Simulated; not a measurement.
The calculation used DFT PBE, scalar-relativistic, plane waves, PAW. Settings: cutoff 420 eV, Γ-centred meshes spaced at most about 0.3 Å⁻¹, and about 0.25 Å⁻¹ or finer for metals (2π included), Gaussian smearing. No spin polarisation.

Temperature and zero-point effects are left out.

Two relaxed structures of Rb3Sr2P3:

A.

```
Rb Sr P
1.0
     3.85378    0.00000    0.00000
     0.00000    5.46680    0.00000
     0.00000    0.00000   12.38358
Rb Sr P
3 2 3
Direct
  0.50000 0.00000 0.00000
  0.00000 0.50000 0.50000
  0.00000 0.50000 0.00000
  0.00000 0.00000 0.30868
  0.00000 0.00000 0.69132
  0.50000 0.50000 0.21703
  0.50000 0.50000 0.78297
  0.50000 0.00000 0.50000
```

B.

```
Rb Sr P
1.0
     5.27658   -2.60691    0.00000
     5.27658    2.60691    0.00000
    -2.02522    0.00000    9.71202
Rb Sr P
3 2 3
Direct
  0.70478 0.70478 0.28938
  0.26394 0.26394 0.70400
  0.36707 0.36707 0.13318
  0.99836 0.99836 0.88673
  0.56421 0.56421 0.57935
  0.91612 0.91612 0.58498
  0.02164 0.02164 0.40360
  0.66312 0.66312 0.91878
```

Question: Which form is favoured at zero pressure, and by what margin per atom?

Answer: B is lower, by 0.31 eV/atom. A has space group Pmmm (No. 47), 32.6 Å³/atom and no gap on its mesh; B has space group Cm (No. 8), 33.4 Å³/atom and a gap of 0.52 eV. Counting P atoms around Rb and Sr (those within 1.25 times the shortest such distance or 1.15 times the sum of covalent radii; a plus sign parts nearer from farther groups; a slash parts the counts of unlike sites), A has Rb 4/4+4, Sr 2+4 and B has Rb 5/6, Sr 3+1/5+1. B holds P–P pairs (shortest 2.30 Å); in A the shortest P–P distance is 3.85 Å. In A, around Rb on its first site lie 4 Rb at 3.34 Å, 4 P at 3.83 Å, 2 Rb at 3.85 Å and 4 Sr at 4.28 Å; around Sr lie 2 P at 3.05 Å, 4 P at 3.53 Å, 2 Rb at 3.62 Å, 2 Sr at 3.85 Å and 2 Rb at 4.28 Å; around P on a site of symmetry mm2 lie 2 Rb at 3.31 Å, 4 Sr at 3.53 Å, 4 Rb at 3.83–4.00 Å and 2 P at 3.85 Å; 3 more sites not described. In B, Rb on its first site has 2 P at 3.30 Å, 1 Sr at 3.50 Å, 3 P at 3.56–3.61 Å and 3 Rb at 3.58–3.64 Å; Sr on its first site is surrounded by 3 P at 2.94–3.11 Å, 1 P at 3.62 Å, 3 Rb at 3.64–3.79 Å and 3 Rb at 4.01–4.15 Å; P on its first site is surrounded by 1 P at 2.30 Å, 3 Sr at 2.94–3.05 Å, 3 Rb at 3.30–3.40 Å, 1 Rb at 3.62 Å and 1 Sr at 3.70 Å; 5 more sites not described. Origin: A, invented; B, invented, then shaken at random and relaxed again.

Kohn–Sham gaps at this level usually fall short of measured ones. Cells relaxed within their symmetry can be saddle points.
